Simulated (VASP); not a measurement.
A run of VASP 6.6.1 is set up as follows.

Contents of INCAR:

```
PREC = Accurate ; ENCUT = 520
EDIFF = 1E-6 ; ISMEAR = 0
SIGMA = 0.05 ; LREAL = False
LASPH = True ; NELM = 100
ALGO = Normal ; ISIF = 2
LWAVE = False ; LCHARG = False
LDIPOL = True ; IDIPOL = 3
DIPOL = 0.5 0.5 0.368 ; GGA = PE
IVDW = 12 ; NBANDS = 26
```

File KPOINTS:

```
Automatic mesh
0
Gamma
  9 9 1
```

The input POSCAR:

```
GaP
1.0
    3.8812078870      0.0000000000      0.0000000000
   -1.9406039435      3.3612246275      0.0000000000
    0.0000000000      0.0000000000     18.2936108816
Ga P
2 2
Direct
    0.3333333333      0.6666666667      0.2676784519
    1.3333333333      0.6666666667      0.4894392332
    0.6666666667      0.3333333333      0.2459875215
    1.0000000000      1.0000000000      0.4677483027
```

Potentials or basis: VASP PAW PBE potentials, release 64 (Ga_d, P).

Run with:

```bash
$ cat potpaw_PBE.64/Ga_d/POTCAR potpaw_PBE.64/P/POTCAR > POTCAR
$ mpirun -np 1 vasp_std > vasp.out
```

Task: Estimate the band gap on the k mesh.

Result: 1.06 eV, indirect (least direct gap 1.14 eV).

Task: Predict the dispersion energy per atom.

Result: -0.177 eV.

Task: Predict the largest force.

Result: 0.092 eV/Å.

Forces on the atoms (eV/Å):
```
Ga   0.000  0.000  0.086
Ga   0.000  0.000 -0.014
P    0.000  0.000  0.020
P    0.000  0.000 -0.092
```

Run time: the PBE+D3(BJ) single point behind this (4 atoms in its input) took 96 s of wall time on one MPI rank of Intel Xeon Platinum 8559C (Emerald Rapids). The host was shared with other jobs, which can slow a run.
